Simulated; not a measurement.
**SiTe$_{2}$: reading a single point**

```
CELL_PARAMETERS angstrom
-3.67690 3.63667 3.11572
3.65556 -3.64056 3.09523
3.66029 3.62394 -3.12028
ATOMIC_POSITIONS crystal
Si 0.22392 0.21885 0.00842
Si 0.73297 0.78534 0.02131
Te 0.63349 0.15110 0.78648
Te 0.11261 0.29147 0.45128
Te 0.36595 0.88936 0.20467
Te 0.83274 0.65781 0.51499
```

Single point with r2SCAN, no spin polarisation. Cutoff 500 eV, PAW datasets, 4×4×4 (shifted by 0.5, 0, 0 steps) k mesh, fermi-dirac filling (width 0.0571 eV).

Formation energy: 0.59 eV an atom against the elements' usual phases (free molecules for gases, crystals otherwise, with no correction for O₂ or N₂), so at this geometry it isn't bound against them. Relaxing would lower it.
Electronic structure: It is a metal, with about 3.9 states/eV a cell as the mean within 0.25 eV of the Fermi level, mostly Te p (79 %).
Stress: The pressure is -2.0 GPa (compression positive), so with the atoms held at these fractions the cell would first shrink. The principal stresses -4.8, -2.3, 1.0 GPa differ, so its shape would change too.
Forces: The largest is on Si2: 0.66 eV/Å, components (0.60, -0.15, -0.22). It makes 65° with the line to a nearest neighbour, Te4 at 2.70 Å.

Origin: a known structure type with other elements, at an estimated volume, so it need not be a known compound. Caveats: the k mesh is coarse if the cell is a metal.

Time and hardware: the run behind this (6 atoms in its input) took 28 s of wall time on one thread (processor not recorded). Launch command: `dft run input.yaml --threads 1 --pin off --max-ram 2560MiB --backend cpu --events-out ev --progress --plain --runs-dir out`. The program was a development build.
